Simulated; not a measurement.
The calculation used DFT PBE, scalar-relativistic, plane waves, PAW. All cells share a 420 eV cutoff and Γ-centred k meshes spaced at most about 0.3 Å⁻¹ (about 0.25 or finer for metals, 2π included). No spin polarisation.

These are static total energies at zero pressure.

Two forms of AlGa₂N₂ were relaxed alike.

A.

Space group I4/mmm (No. 139). a = 3.913 Å, b = 3.913 Å, c = 8.336 Å, α = 90.00°, β = 90.00°, γ = 90.00°
```
atom  site  symmetry       x       y       z
  Al    2a     4/mmm  0.0000  0.0000  0.0000
  Ga    4e       4mm  0.0000  0.0000  0.3421
   N    4d      -4m2  0.0000  0.5000  0.2500
```

B.

Space group I4/mmm (No. 139). a = 4.142 Å, b = 4.142 Å, c = 9.296 Å, α = 90.00°, β = 90.00°, γ = 90.00°
```json
{"atom": "Al", "site": "2b", "symmetry": "4/mmm", "x": "0.5000", "y": "0.5000", "z": "0.0000"}
{"atom": "Ga", "site": "4d", "symmetry": "-4m2", "x": "0.0000", "y": "0.5000", "z": "0.2500"}
{"atom": "N", "site": "4e", "symmetry": "4mm", "x": "0.0000", "y": "0.0000", "z": "0.3022"}
```

Question: Which is lower in energy, and by how much?

Answer: B is lower, by 224 meV/atom. A has space group I4/mmm (No. 139), 12.8 Å³/atom and no gap on its mesh; B has space group I4/mmm (No. 139), 15.9 Å³/atom and no gap. Counting N atoms around Al and Ga (those within 1.25 times the shortest such distance or 1.15 times the sum of covalent radii, 1.27 where that leaves under three; the shortest distance is added where it exceeds 1.18 times the sum of covalent radii), A has Al 8 from 2.9 Å, Ga 4 and B has Al 2, Ga 4. The lower one is the more open, so pressure narrows the difference. Even the lower one lies +0.35 eV/atom against the reference forms of the elements (uncorrected), so neither is stable at this level. In A, Al has 2 Ga at 2.85 Å, 8 N at 2.86 Å and 8 Ga at 3.06 Å; around Ga lie 4 N at 2.10 Å, 1 Ga at 2.63 Å, 1 Al at 2.85 Å and 4 Al at 3.06 Å; N is surrounded by 4 Ga at 2.10 Å, 4 N at 2.77 Å and 4 Al at 2.86 Å. In B, Al is surrounded by 2 N at 1.84 Å; around Ga lie 4 N at 2.13 Å; N is surrounded by 1 Al at 1.84 Å and 4 Ga at 2.13 Å. Both come from invented guesses. The lowest form computed isn't among them: it has space group R-3m (No. 166), 13.2 Å³/atom and lies 0.33 eV/atom below the best shown.

In I4/mmm at 12.8 Å³/atom, I4/mmm at 15.9 Å³/atom an odd number of electrons in the primitive cell allows no gap without spin; a larger cell or a magnetic state could open one. Cells relaxed within their symmetry can be saddle points. Some candidate types were left out of the draw beforehand, so a known form may be missing.
